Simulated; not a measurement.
Theory: DFT PBE, scalar-relativistic, plane waves, PAW. All cells share a 420 eV cutoff and Γ-centred k meshes spaced at most about 0.3 Å⁻¹ (about 0.25 or finer for metals, 2π included). No spin polarisation.

All energies are static (0 K, no zero-point motion).

Compare these two cells of Be2As, each relaxed at this level.

A.

Space group P-3m1 (No. 164). a = 3.556 Å, b = 3.556 Å, c = 3.693 Å, α = 90.00°, β = 90.00°, γ = 120.00°
```json
{"atom": "Be", "site": "2d", "symmetry": "3m.", "x": "0.3333", "y": "0.6667", "z": "0.2870"}
{"atom": "As", "site": "1a", "symmetry": "-3m.", "x": "0.0000", "y": "0.0000", "z": "0.0000"}
```

B.

Space group R-3m:H (No. 166). a = 3.601 Å, b = 3.601 Å, c = 10.574 Å, α = 90.00°, β = 90.00°, γ = 120.00°
```csv
atom,site,symmetry,x,y,z
Be,6c,3m,0.3333,0.6667,0.8909
As,3a,-3m,0.0000,0.0000,0.0000
```

Task: Which would you expect to be lower, and how large is the difference?

Result: B is lower, by 140 meV/atom. A has space group P-3m1 (No. 164), 13.5 Å³/atom and no gap on its mesh; B has space group R-3m (No. 166), 13.2 Å³/atom and no gap. Counting As atoms around Be (those within 1.25 times the shortest such distance or 1.15 times the sum of covalent radii), A has Be 3 and B has Be 4. Even the lower one lies +0.32 eV/atom against the reference forms of the elements (uncorrected), so neither is stable at this level. In A, Be is surrounded by 3 As at 2.31 Å and 3 Be at 2.59 Å; around As lie 6 Be at 2.31 Å. In B, Be is surrounded by 4 As at 2.37–2.38 Å and 3 Be at 2.41 Å; As has 8 Be at 2.37–2.38 Å. Both come from invented guesses.

No dispersion correction is applied, so the spacing and binding between layers, chains or molecules are poorly described (P-3m1), and this can change margins and order among such cells. In P-3m1, R-3m an odd number of electrons in the primitive cell allows no gap without spin; a larger cell or a magnetic state could open one. Cells relaxed within their symmetry can be saddle points.
